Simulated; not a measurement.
LuPd3: Nb on a Lu site

Level of theory: PBE, no spin polarisation, scalar-relativistic; plane waves to 420 eV (PAW set soft_2), k-mesh 3×3×3.

The relaxed host crystal (no gap at this level of theory):

```
Lu Pd
1.0
     4.08845    0.00000    0.00000
     0.00000    4.08845    0.00000
     0.00000    0.00000    4.08845
Lu Pd
1 3
Direct
  0.00000 0.00000 0.00000
  0.00000 0.50000 0.50000
  0.50000 0.50000 0.00000
  0.50000 0.00000 0.50000
```

Supercell of 32 atoms, rows of the matrix [[0,2,0],[0,0,-2],[-2,0,0]] times the cell vectors; Nb on a Lu site at (0.000, 0.000, 0.000) in fractions of the cell above. Atoms are relaxed at the host's cell. The cell loses 1 of its 8 Lu, so this is a heavily doped crystal.

Distances from the Nb atom (Å), by shell of the perfect crystal:

```csv
shell,perfect crystal,"relaxed, charge 0"
12 Pd,2.89,2.82
```

| charge | gap of the cell on the mesh (eV) |
| --- | --- |
| 0 | 0.00 |

Formation energy of the neutral defect: 1.23 eV, taking atoms from and to the elements' standard states (no corrections for gases), so it belongs to those chemical potentials alone.

Caveats: small supercell, so energies and levels can be off by tenths of an eV; the atoms kept the symmetry of the start, so a distorted state could lie lower.

Replacing Lu with Nb draws the twelve Pd neighbours in from 2.89 to 2.82 Å, as expected for a smaller atom with more compact valence orbitals. The contraction is much smaller than the difference in metallic radii between Lu and Nb would suggest. Lu–Pd contacts in the host are already short for their radii, a sign of strong polar d–d bonding, and each Pd atom is also held by its other neighbours.

The formation energy of 1.23 eV means that exchange with elemental Nb and Lu is uphill. Nb also bonds well to Pd, but it is less electropositive than Lu, so it probably recovers only part of the bonding energy lost. Elemental Lu is the least favourable reservoir for this substitution, and Pd-rich conditions would lower the cost of removing Lu. The positive value therefore doesn't rule out Nb uptake in general.

With the cell still metallic, the two extra valence electrons of Nb join the band states and give no donor level in the semiconductor sense. Whether Nb prefers the Lu site to the Pd site remains open.

Wall time of the runs, where recorded: PBE cell relaxation (4 atoms), 2.3 s; PBE single point (32 atoms), 3.4 s; PBE relaxation (32 atoms), 16 s. They ran on 8 threads of AMD EPYC 9R45 (Zen 5). Launch command: `dft run input.yaml --threads 8 --pin off --max-ram 14336MiB --backend cpu --events-out ev --progress --plain --runs-dir out`. The times give a sense of scale, and aren't a controlled comparison. The machines were shared, and the program was a development build.
